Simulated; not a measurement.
Is this BaO structure a true minimum?

The cell was reached from a generator's guess, though it ends in a space group that the Crystallography Open Database lists for this formula.

All numbers below come from DFT PBE, scalar-relativistic, plane waves, PAW. Cutoff 420 eV; k points 8×8×8 on the computed 2-atom cell (Γ-centred); Gaussian smearing, width 0.02 eV; no spin polarisation.

The cell below (2 atoms, space group Fm-3m (No. 225)) is relaxed within its symmetry.

```
Ba O
1.0
     0.00000    2.78675    2.78675
     2.78675    0.00000    2.78675
     2.78675    2.78675    0.00000
Ba O
1 1
Direct
  0.50000 0.50000 0.50000
  0.00000 0.00000 0.00000
```

For the test a repeat of it with 4 atoms (edges 3.94, 3.94, 6.83 Å) was strained at random (σ = 1.5 % a component), the atoms were moved at random (σ = 0.05 Å), and all was relaxed again on a coarse 6×6×6 mesh (in the run’s order of axes) with 0.10 eV smearing, with no symmetry imposed.

Q: What happens?

A: It returns, within 1 meV/atom of the unmoved cell on that mesh and with the same symmetry when read at 0.1 Å (Cm at 0.01 Å, so small strains and shifts remain). No instability shows in this cell; modes of other wave vectors, which need another repeat, aren't tested.

Wall times, where recorded: PBE single point (4 atoms), 6.5 s; PBE cell relaxation (2 runs, 2 to 4 atoms), 11 s to 3.3 min each. They ran on one thread of Intel Xeon at 2.5 GHz (Skylake/Cascade Lake). The times give a sense of scale, and aren't a controlled comparison. The hosts were shared, and the program was a development build.
